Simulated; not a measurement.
# TiCuS2: from the start to rest

Aim: in TiCuS2, a known structure type filled with other elements, at an estimated volume, relax cell and atoms, then read levels, charges and fields where it ends.

All numbers below are computed with an electronic-structure code (DFT, PBE, with U_eff = 2.43 eV on Cu d, U_eff = 2.71 eV on Ti d, collinear spin, plane waves, PAW).

## Step 1: The structure

The structure is tetragonal, space group I-42d (No. 122). The conventional cell has a = 5.263 Å, b = 5.263 Å, c = 10.309 Å, α = 90.00°, β = 90.00°, γ = 90.00°. Cu (site symmetry -4) has 4 S at 2.33 Å as nearest neighbours. Ti (site symmetry -4) has 4 S at 2.20 Å as nearest neighbours. S (site symmetry 2) is surrounded by 2 Ti at 2.20 Å and 2 Cu at 2.33 Å.

Structure file:

```
CELL_PARAMETERS angstrom
0.00000 5.26343 0.00000
5.26343 0.00000 0.00000
2.63172 2.63172 -5.15425
ATOMIC_POSITIONS crystal
Cu 0.00000 0.00000 0.00000
Cu 0.75000 0.25000 0.50000
Ti 0.50000 0.50000 0.00000
Ti 0.25000 0.75000 0.50000
S 0.37500 0.39700 0.75000
S 0.60300 0.12500 0.25000
S 0.87500 0.85300 0.75000
S 0.14700 0.62500 0.25000
```

It starts from an earlier solution of the starting cell (checkpoint.read).

## Step 2: The relaxation

input.yaml

```yaml
crystal:
  lattice:
    - [0.0, 5.263435, 0.0]
    - [5.263435, 0.0, 0.0]
    - [2.631717, 2.631717, -5.154251]
  atoms:
    - { symbol: Cu, position: [0.0, 0.0, 0.0], spin: 1.0 }
    - { symbol: Cu, position: [0.75, 0.25, 0.5], spin: 1.0 }
    - { symbol: Ti, position: [0.5, 0.5, 0.0], spin: 1.0 }
    - { symbol: Ti, position: [0.25, 0.75, 0.5], spin: 1.0 }
    - { symbol: S, position: [0.375, 0.397, 0.75] }
    - { symbol: S, position: [0.603, 0.125, 0.25] }
    - { symbol: S, position: [0.875, 0.853, 0.75] }
    - { symbol: S, position: [0.147, 0.625, 0.25] }
kpoints:
  mp_grid: { grid: [5, 5, 5], shift: [0, 0, 0] }
magnetization:
  spin_polarized: true
scf:
  occupations: { method: fermi_dirac }
  lower_state_search: "off"
hamiltonian:
  pseudopotentials: { kind: paw }
  xc: pbe
  hubbard:
    sites:
      - { species: Cu, l: d, u_eff: 2.43 }
      - { species: Ti, l: d, u_eff: 2.71 }
    projectors: all-electron-ortho-atomic
basis:
  ecutwfc: 420
  fft_grid_basis: typed
relax:
  max_steps: 80
  cell: { p_target: 0.0 }
output:
  forces: true
  stress: true
  eigenvalues: true
  bader: true
  populations: true
  elf: true
  write_potential: true
  volumetric_format: npy
  dos:
    e_range: [-12, 8]
    de: 0.05
    projected: { site_lists: { Cu: [Cu], S: [S], Ti: [Ti] } }
checkpoint:
  read: saved_state
```

On the command line:

```sh
dft run input.yaml --threads 2 --pin off --max-ram 4096MiB --backend cpu --events-out ev --progress --plain --runs-dir out
```

The log of the run (excerpt; [...] marks lines left out):

```text
Warning: checkpoint.read: basis.xc_grid differs: saved 1, current 2 (points along each axis for each point of the dense box; where the key is left out runs that use forces, runs that use the stress, dielectric runs by a finite field, finite-displacement phonons, runs of [...]
Warning: RAYON_NUM_THREADS=2 ignored (pool sized by the plan → 2); use --threads N
Cu: projections on atomic orbitals take those of the free atom [Ne] 3s2 3p6 3d10 4s1, of charge +0.00 (hamiltonian.pseudopotentials.projection_atoms); the dataset's partial waves leave at most 2.0e-6 of an orbital's norm unspanned inside its sphere
Ti: projections on atomic orbitals take those of the free atom [Ne] 3s2 3p6 3d2 4s2, of charge +0.00 (hamiltonian.pseudopotentials.projection_atoms); the dataset's partial waves leave at most 4.1e-7 of an orbital's norm unspanned inside its sphere
S: projections on atomic orbitals take those of the free atom [Ne] 3s2 3p4, of charge +0.00 (hamiltonian.pseudopotentials.projection_atoms); the dataset's partial waves leave at most 1.6e-7 of an orbital's norm unspanned inside its sphere
[...]
Pseudopotentials: kind: paw
Pseudopotential: Cu, paw, valence charge 19, recommended cutoff 420 eV (normal), Cu.paw
Pseudopotential: Ti, paw, valence charge 12, recommended cutoff 420 eV (normal), Ti.paw
Pseudopotential: S, paw, valence charge 6, recommended cutoff 420 eV (normal), S.paw
Functional definition: PBE
[...]
Crystal: 8 atoms, lattice volume = 142.792 Å³
[...]
Symmetry: 8 space group operations
Space group: I-42d (ITA 122), of the structure as read, at distance tolerance 5.2e-5 Å
Magnetic group: BNS 122.333 (UNI 993), of the structure as read, at distance tolerance 5.2e-5 Å
k-points: 18 of 125 (time reversal used)
[...]
Starting moments: Σ|m| = 4 μB on 4 of 8 sites; this step starts from the density that it was given
[...]
SCF iter   1: F=—  HF=-21856.896109 eV  |F-HF|=—  |Δ(HF+E_count)|=         —  Δρ=9.56e-3 (↑9.56e-3 ↓8.57e-3)  dr2=2.39e-3  dr2_m=1.05e-1  M=1.991 μB ∫|m|=2.325 μB  β_m=0.30  ethr=3.08e-6  ⟨swp⟩=3.3  Hψ=11401  notcnv=0
[...]
spin=Collinear: Resta preconditioning applied to the charge; magnetization (m = ρ↑ − ρ↓) channel mixes plain (no charge-response kernel on spin).
[...]
spin-set hold released at iteration 7 (site moments contracting): the magnetisation degrees of freedom join the quasi-Newton model from the next iteration; the mixer history was flushed
[...]
relax step   1: F+E_penalty+E_count = -21857.80672309 eV  Δ(F+E_penalty+E_count) = +0.000e0 eV  max|allowed force component| = 2.847e0 eV/Å  Δτ_max = 0.0000 Å  P = +18.455 GPa  Ω = 142.792 Å³  (13 SCF iters, dr2 threshold 1.00e-7 eV, accepted)
[...]
relax step   2: F+E_penalty+E_count = -21859.60339739 eV  Δ(F+E_penalty+E_count) = -1.797e0 eV  max|allowed force component| = 7.637e-1 eV/Å  Δτ_max = 0.1069 Å  P = +4.272 GPa  Ω = 157.946 Å³  energy of the carried Pulay correction = -3.332e-3 eV  (11 SCF iters, dr2 threshold 8.00e-7 eV, accepted)
[...]
spin=Collinear: Resta preconditioning applied to the charge; magnetization (m = ρ↑ − ρ↓) channel mixes plain (no charge-response kernel on spin).
[...]
SCF iter   4: F=—  HF=-21859.787391 eV  |F-HF|=—  |Δ(HF+E_count)|=   1.68e-3  Δρ=8.81e-4 (↑8.81e-4 ↓6.26e-4)  dr2=2.73e-3  dr2_m=2.30e-4  M=2.000 μB ∫|m|=2.444 μB  β_m=0.52  ethr=1.94e-5  ⟨swp⟩=2.0  Hψ=2340  notcnv=0
```

(Continued in part 2 of 2.)

Run time: the run behind this (8 atoms in its input) needed 2.5 min of wall time on 2 threads of Intel Xeon 6975P-C (Granite Rapids), with a peak memory of 0.71 GiB. The host was shared with other jobs. The program was a development build.
